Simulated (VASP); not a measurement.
TcS2, 3 atoms in the cell. The structure is monoclinic, space group C2/m (No. 12). Conventional cell: a = 6.283 Å, b = 3.852 Å, c = 4.430 Å, α = 90.00°, β = 90.04°, γ = 90.00°. Tc (site symmetry 2/m) has 6 S at 2.34 to 2.60 Å as nearest neighbours. S (site symmetry m) has 3 Tc at 2.34 to 2.60 Å as nearest neighbours. The cell comes from a database or a generator and needn't be the stable form of this composition.

```yaml
Program: VASP 6.6.1
Task: single point
Functional: PBEsol
Potentials_or_basis: VASP PAW PBE potentials, release 64 (Tc_pv, S)
Cutoff: 520 eV
k_mesh: 6 × 6 × 4
Occupations: gaussian, width 0.05 eV
Spin: collinear spin, random start
Starting_moments: "[0.45, 0.0, 0.0] μB"
Hubbard_terms: Tc d U = 8 eV
Further_INCAR_settings: ALGO = Fast; EDIFF = 1e-06
```

Potentials or basis: VASP PAW PBE potentials, release 64 (Tc_pv, S).

Launch:

```sh
$ cat potpaw_PBE.64/Tc_pv/POTCAR potpaw_PBE.64/S/POTCAR > POTCAR
$ mpirun -np 1 vasp_std > vasp.out
```

Hardware: 1 thread of Intel(R) Xeon(R) 6975P-C (Granite Rapids), on a shared host.

How long does it take, and how much memory?

Run time: 65 s on 1 thread of Intel(R) Xeon(R) 6975P-C (Granite Rapids), with other jobs on the host, peak memory 0.23 GiB. Counts: scf iterations 19, k points 47.
